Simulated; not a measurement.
## NaBF4: predicting SCF behaviour

The cell (12 atoms) is NaBF4 as a distorted, unrelaxed cell.

```xyz
12
Lattice="3.4779 3.1744 -0.0028 3.4603 -3.1551 0.0282 -0.0252 0.0336 -6.9992" Properties=species:S:1:pos:R:3 pbc="T T T"
Na    3.4762    1.0480   -5.3498
Na    3.4371   -1.0156   -1.6492
B     3.3287   -2.1216   -5.2468
B     3.3149    2.1044   -1.7889
F     3.5438   -1.3021   -6.2577
F     3.4872    1.4317   -2.8486
F     3.4720    1.4475   -0.5673
F     3.5025   -1.3020   -4.0639
F     1.1565    0.2576   -5.2601
F     5.8570   -0.2074   -1.7533
F     1.1847   -0.2176   -1.6653
F     5.7550    0.2527   -5.1838
```

Site labels below count the atoms in this order, from 1.

Computed with DFT, PBE, PAW, plane waves, scalar-relativistic (development build ahead of 0.2.0).

- Plane-wave cutoff: 420 eV
- k-point mesh: 3×3×2 (Γ-centred)
- Occupations: Fermi–Dirac smearing, 0.03 eV
- Valence electrons: 80
- Spin: off

The starting density is a sum of atomic densities corrected by a trained network, so it is already close to self-consistency.

Gaps of semilocal functionals run low against measured ones.

Default run: converged in 7 iterations, with a gap of 6.68 eV on the k-mesh. The search for lower states is off, and runs that name a mixer don't switch to direct minimisation.

(1) Outcome with Anderson, β 0.5, history 4, no preconditioner (limit 60 iterations)?

(2) Outcome with Fermi–Dirac smearing, width 0.05 eV (limit 60 iterations)?

(3) Change to Broyden, β 1.0, history 8, no preconditioner (limit 60 iterations). Does it converge, and to what?

(4) Change to linear mixing, β 0.05, no preconditioner (limit 60 iterations). Does it converge, and to what?

(5) Rank these settings by the iterations they needed, fewest first.
A. MSR1 mixing, preconditioner Kerker
B. Anderson, β 0.5, history 4, no preconditioner
C. Broyden, β 1.0, history 8, no preconditioner

## Answers

(1) Converged in 6 iterations: the same free energy.

(2) Converged in 7 iterations: free energy unchanged, zero-width estimate unchanged.

(3) Converged in 7 iterations: the same free energy.

(4) Not converged after 60 iterations. The residual is still falling at the end, but too slowly: by 2.9 decades in 60 iterations (from 1.0e-03 to 1.3e-06 eV); the run has run out of iterations.

(5) B (6), C (7), A (10).

Run times: 6 timed runs behind this (inputs of 12 atoms; 1 unconverged or failed) lasted 2.7 to 11 s of wall time each (median 3 s), on 2 threads (processor not recorded).
